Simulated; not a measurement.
This guess for VPdCl₄ is about to be relaxed.

```yaml
crystal:
  lattice:
    - [2.93560, -3.61820, 0.00000]
    - [2.93560, 3.61820, 0.00000]
    - [0.00000, 0.00000, 8.04899]
  atoms:
    - { symbol: V, position: [0.00000, 0.00000, 0.00000] }
    - { symbol: Pd, position: [0.50000, 0.50000, 0.00000] }
    - { symbol: Cl, position: [0.50000, 0.50000, 0.50000] }
    - { symbol: Cl, position: [0.00000, 0.50000, 0.00000] }
    - { symbol: Cl, position: [0.50000, 0.00000, 0.00000] }
    - { symbol: Cl, position: [0.00000, 0.00000, 0.50000] }
```

Computed with DFT PBE, scalar-relativistic, plane waves, PAW. Cutoff 420 eV, Gaussian smearing, Γ-centred meshes. Cell and atoms relax first on a coarse mesh, the cell is then made exact in the group found at 0.06 to 0.08 Å, and last on a converged mesh; the steps can't lower the symmetry of their start. Collinear spin, starting moments V 2.0 μB.

A guess keeps its type if space group and coordination stay and the shape of the cell changes little (axis ratios within about 15 %, angles within 6°); the volume may change.

Question: Will the relaxed cell still be of the starting type?

Answer: It doesn't keep its type. The symmetry goes from Cmmm (No. 65) to P4/mmm (No. 123). The volume per atom shrinks by 26.2 %, from 28.5 to 21.0 Å³. The shortest distance goes from 2.33 Å (Pd–Cl and V–Cl) to 2.39 Å (Pd–Cl and V–Cl). Counting neighbours within 15 % of an atom's shortest distance, the start has Cl 2/4, Pd 4, V 4 and the end Cl 2/4, Pd 6, V 6. In detail, at the end around V lie 2 Cl at 2.39 Å and 4 Cl at 2.57 Å; Pd has 2 Cl at 2.39 Å and 4 Cl at 2.57 Å; around Cl on a site of symmetry 4/mmm lie 2 Pd at 2.39 Å; 2 more sites not described.

```cif
data_structure
_symmetry_space_group_name_H-M 'P4/mmm'
_symmetry_Int_Tables_number 123
_cell_length_a 5.1397
_cell_length_b 5.1397
_cell_length_c 4.7784
_cell_angle_alpha 90.000
_cell_angle_beta 90.000
_cell_angle_gamma 90.000
_cell_volume 126.23
loop_
_atom_site_label
_atom_site_type_symbol
_atom_site_symmetry_multiplicity
_atom_site_Wyckoff_symbol
_atom_site_fract_x
_atom_site_fract_y
_atom_site_fract_z
_atom_site_occupancy
V1 V 1 a 0.00000 0.00000 0.00000 1
Pd1 Pd 1 c 0.50000 0.50000 0.00000 1
Cl1 Cl 1 d 0.50000 0.50000 0.50000 1
Cl2 Cl 2 f 0.00000 0.50000 0.00000 1
Cl3 Cl 1 b 0.00000 0.00000 0.50000 1
```

Formation energies are uncorrected and refer to the elements' standard structures at the same level (Cl₂ as a molecule).

Question: At what energy does it end?

Answer: −0.66 eV/atom.

The last run used collinear spin, a 6×6×6 mesh for its 6-atom cell and Gaussian smearing of 0.10 eV. No Hubbard U is applied to the 3d shell of V. Another magnetic order may lie lower. A structure relaxed within its symmetry needn't be a true minimum. Another cell of the same search, in I-42m, lies 158 meV/atom lower, so this cell isn't the stable form at this level.

In counts of neighbours, a slash parts the counts of unlike sites.

Cost: 3 of the runs behind this (PBE cell relaxation; inputs of 6 atoms) needed 2.4 to 3.9 min of wall time each, on one thread of Arm Neoverse V1. Launch command: `dft run input.yaml --threads 1 --pin off --max-ram 2560MiB --backend cpu --events-out ev --progress --plain --runs-dir out`. The hosts were shared, so the times are rough. The program was a development build.
